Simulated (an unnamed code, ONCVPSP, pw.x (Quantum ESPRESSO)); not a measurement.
pw.x on bcc Ru: one setting changed

Potential: optimised norm-conserving Vanderbilt (ONCV), ONCVPSP 4.0.1.1 (patched build), PBEsol; core [Ar] 3d10, reference 4s2 4p6 4d7 5s1; waves: 4s+5s: rc 1.45 bohr, ncon 4, nbas 7, qcut 7.6 1/bohr, 2 projectors; 4p: rc 1.75 bohr, ncon 4, nbas 9, qcut 6.8 1/bohr, 2 projectors, debl 0.5 Ha; 4d: rc 2.00 bohr, ncon 5, nbas 10, qcut 8 1/bohr, 2 projectors, debl 3.7 Ha; local part: polynomial inside 1.40 bohr (lpopt 5, dvloc0 0 Ha); core correction: Teter function fitted to the true core (icmod 2), fcfact 0.75. In the p channel the program set the typed energies aside and used -1.704, 0.250 Ha.

The reference run (k-mesh 15³, cutoffs 65/260 Ry, Fermi–Dirac 0.01 Ry, mixing_beta 0.4, conv_thr 1e-9, no spin) gives 1.17 GPa at 13.768 Å³/atom, where all-electron LAPW gives 0.38 GPa. This run, with its own iteration cap, changes degauss to 0, a wrong or extreme entry chosen on purpose.

```
&control
  calculation='scf', prefix='x', pseudo_dir='./', outdir='./tmp', tstress=.true., disk_io='none'
/
&system
  ibrav=0, nat=1, ntyp=1, ecutwfc=65, ecutrho=260, nbnd=16,
  occupations='smearing', smearing='fd', degauss=0
/
&electrons
  conv_thr=1e-09, mixing_beta=0.4, electron_maxstep=70
/
ATOMIC_SPECIES
Ru 1.0 Ru.UPF
CELL_PARAMETERS angstrom
  -1.50986096 1.50986096 1.50986096
  1.50986096 -1.50986096 1.50986096
  1.50986096 1.50986096 -1.50986096
ATOMIC_POSITIONS crystal
Ru 0.0000 0.0000 0.0000
K_POINTS automatic
15 15 15 0 0 0
```

```bash
pw.x < Ru.scf.in > Ru.scf.out
```

How does the run end?

It stops with "set_occupations: smearing requires a value for gaussian broadening (degauss)".

```
Error in routine  set_occupations (1):
      smearing requires a value for gaussian broadening (degauss)
```

One of the runs behind this, made with ONCVPSP, took 5.3 s on one thread of Arm Neoverse V1. Command: `oncvpsp.x < Ru.dat > Ru.out`. The host was shared, so the time is rough. Quantum ESPRESSO was version 7.5.
